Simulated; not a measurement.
A plane-wave DFT run (scalar-relativistic PAW potentials unless the input names others): input and command.

```yaml
crystal:
  lattice:
    - [2.853558633, 0.0, 0.0]
    - [-1.4267793165, 2.4712542673, 0.0]
    - [0.0, 0.0, 14.125244397]
  atoms:
    - { symbol: Al, position: [0.0, 0.0, 0.0] }
    - { symbol: Al, position: [0.3333333333, 0.6666666667, 0.1663574855] }
    - { symbol: Al, position: [0.6666666667, 0.3333333333, 0.3322468281] }
    - { symbol: Al, position: [0.3333333333, 0.6666666667, 0.5] }
    - { symbol: Al, position: [0.6666666667, 0.3333333333, 0.6677531719] }
    - { symbol: Al, position: [0.3333333333, 0.6666666667, 0.8336425145] }
basis:
  ecutwfc: "80 eV"
kpoints:
  mp_grid: { grid: [30, 30, 8] }
hamiltonian:
  xc: pbe
scf:
  occupations: { method: gaussian, width: 0.1 }
  max_iter: 75
output:
  forces: true
  eigenvalues: true
  stress: true
```

```bash
dft run input.yaml --threads 1 --pin off --max-ram 2560MiB --backend cpu --events-out ev --progress --plain --runs-dir out
```

Abridged log:
```
Basis set: ecut = 80 eV, 153 PW (Γ), exchange–correlation on 18×18×90 points (8 copies of the dense FFT grid, shifted against one another)
Bands: 15, of which v1, the nominal top of the filled ones, is band 9 counted from 1 (8 counted from 0)
Symmetry: 12 space group operations
k-points: 455 of 7200 (time reversal used)
SCF iter   1: F=—  HF=-3216.313756 eV  |F-HF|=—  |Δ(HF+E_count)|=         —  Δρ=1.52e-2  dr2=1.30e-1  ethr=1.77e-3  ⟨swp⟩=6.7  Hψ=96667  notcnv=0  defer=457
automatic band count: the SCF goes on with 21 bands, as 15 were too few: the levels above may hold too much charge
SCF iter   2: F=—  HF=-3216.352505 eV  |F-HF|=—  |Δ(HF+E_count)|=   3.87e-2  Δρ=9.31e-3  dr2=5.76e-2  ethr=7.21e-4  ⟨swp⟩=1.0  Hψ=13199  notcnv=0  defer=611
SCF iter   3: F=—  HF=-3216.377827 eV  |F-HF|=—  |Δ(HF+E_count)|=   2.53e-2  Δρ=9.74e-4  dr2=3.64e-2  ethr=3.20e-4  ⟨swp⟩=1.1  Hψ=7315  notcnv=0  defer=611
SCF iter   4: F=—  HF=-3216.377100 eV  |F-HF|=—  |Δ(HF+E_count)|=   7.27e-4  Δρ=7.13e-4  dr2=1.95e-2  ethr=2.02e-4  ⟨swp⟩=1.2  Hψ=7330  notcnv=0  defer=611
SCF iter   5: F=—  HF=-3216.376377 eV  |F-HF|=—  |Δ(HF+E_count)|=   7.23e-4  Δρ=3.15e-4  dr2=3.79e-3  ethr=1.09e-4  ⟨swp⟩=1.0  Hψ=7217  notcnv=0  defer=611
SCF iter   6: F=—  HF=-3216.376211 eV  |F-HF|=—  |Δ(HF+E_count)|=   1.65e-4  Δρ=7.55e-5  dr2=1.95e-4  ethr=2.11e-5  ⟨swp⟩=1.0  Hψ=7217  notcnv=0  defer=611
SCF iter   7: F=—  HF=-3216.376202 eV  |F-HF|=—  |Δ(HF+E_count)|=   9.33e-6  Δρ=1.07e-5  dr2=2.62e-6  ethr=1.09e-6  ⟨swp⟩=1.0  Hψ=7217  notcnv=0  defer=611
SCF iter   8: F=—  HF=-3216.305349 eV  |F-HF|=—  |Δ(HF+E_count)|=   7.09e-2  Δρ=1.08e-4  dr2=1.42e-5  ethr=1.45e-8  ⟨swp⟩=2.3  Hψ=14167  notcnv=0  defer=1786
SCF iter   9: F=—  HF=-3216.305349 eV  |F-HF|=—  |Δ(HF+E_count)|=   1.50e-7  Δρ=1.07e-4  dr2=1.36e-5  ethr=1.45e-8  ⟨swp⟩=1.0  Hψ=7273  notcnv=0  defer=1816
SCF iter  10: F=—  HF=-3216.305348 eV  |F-HF|=—  |Δ(HF+E_count)|=   1.49e-6  Δρ=8.46e-5  dr2=8.58e-6  ethr=1.45e-8  ⟨swp⟩=1.0  Hψ=7217  notcnv=0  defer=1816
SCF iter  11: F=—  HF=-3216.305345 eV  |F-HF|=—  |Δ(HF+E_count)|=   2.41e-6  Δρ=1.17e-5  dr2=1.53e-7  ethr=1.45e-8  ⟨swp⟩=2.4  Hψ=11048  notcnv=0  defer=1816
SCF iter  12: F=—  HF=-3216.305345 eV  |F-HF|=—  |Δ(HF+E_count)|=   2.18e-8  Δρ=1.33e-5  dr2=2.16e-7  ethr=5.56e-10  ⟨swp⟩=7.9  Hψ=39500  notcnv=0
SCF iter  13: F=-3216.305345 eV  HF=-3216.305345 eV  |F-HF|=1.57e-10  |Δ(HF+E_count)|=   6.17e-8  Δρ=6.35e-7  dr2=4.63e-10  ethr=5.56e-10  ⟨swp⟩=2.0  Hψ=25928  notcnv=0
SCF 1 converged in 13 iterations: F = -3216.305345 eV  dr2 = 4.63e-10
SCF converged after 13 iterations
Free energy (F): -3216.305345 eV
Harris-Foulkes:  -3216.305345 eV  (|F-HF|=1.57e-10)
Internal energy: -3216.292858 eV  (E = F + TS)
E sigma→0 (E₀):  -3216.299102 eV
Entropy (-TS):   -0.012487 eV (-2.081 meV/atom)
Fermi energy:    8.581355 eV
--- Forces (eV/Å), atoms counted from 1 ---
  atom   1  Al     0.00000000     0.00000000     0.00000000
  atom   2  Al     0.00000000     0.00000000    -0.01134194
  atom   3  Al     0.00000000     0.00000000     0.03024205
  atom   4  Al     0.00000000     0.00000000     0.00000000
  atom   5  Al     0.00000000     0.00000000    -0.03024205
  atom   6  Al     0.00000000     0.00000000     0.01134194
--- Stress (GPa, compression-positive) ---
       11.119733       0.000000       0.000000
        0.000000      11.119733       0.000000
        0.000000       0.000000      11.047657
  P = ⅓ Tr σ = 11.0957 GPa (110.957 kbar)
```

Question: Find the fault.

Answer: The fault is a cutoff far too low (basis.ecutwfc: 420 → "80 eV", the first being the value of the sound run). Setting it back cures it. The log, from which this was withheld above, says: «Warning: basis.ecutwfc = 80 eV is below the records' recommended 420 eV, and the density's cutoff is lower with it unless basis.ecutrho_ratio is high enough to keep the records' density cutoff: compare with a run at a higher cutoff» The run converged all the same, with an energy at zero smearing 1.4 eV/atom above the reference's, pressure 11.10 GPa, largest force 0.030 eV/Å, no gap on the mesh, so convergence alone doesn't show that an input is right. A reference run from the same start on usual settings converged with pressure 0.00 GPa, largest force 0.005 eV/Å, no gap on the mesh.

It took 63 s on 1 thread of Intel(R) Xeon(R) Processor @ 2.50GHz (Skylake/Cascade Lake), with other jobs on the host, peak memory 0.4 GiB.